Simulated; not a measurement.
# Equation of state of carbon, diamond

Theory: DFT, PBE, plane waves (420 eV) with PAW, scalar-relativistic.

The cell is scaled uniformly from the relaxed one, with fractional coordinates and shape fixed. Energies are extrapolated to zero smearing, pressures are those at the given smearing. Magnetic state: spin not included.

| V (Å³/atom) | E − E₀ (meV/atom) | P (GPa) |
| --- | --- | --- |
| 5.012 | 134.9 | 69.89 |
| 5.240 | 56.0 | 42.04 |
| 5.467 | 13.1 | 19.03 |
| 5.695 | 0.0 | -0.02 |
| 5.923 | 11.5 | -15.80 |
| 6.151 | 43.6 | -28.86 |
| 6.379 | 92.5 | -39.66 |

(1) Fit a third-order Birch-Murnaghan equation.

## Answers

(1) V₀ = 5.70 Å³/atom, B₀ = 432 GPa, B₀′ = 3.7.

Run times: 7 timed runs behind this (PBE equation of state) took 1.2 to 1.9 s of wall time each (median 1.2 s), on one thread of Intel Xeon Platinum 8259CL (Skylake/Cascade Lake). Shared hosts; development build.
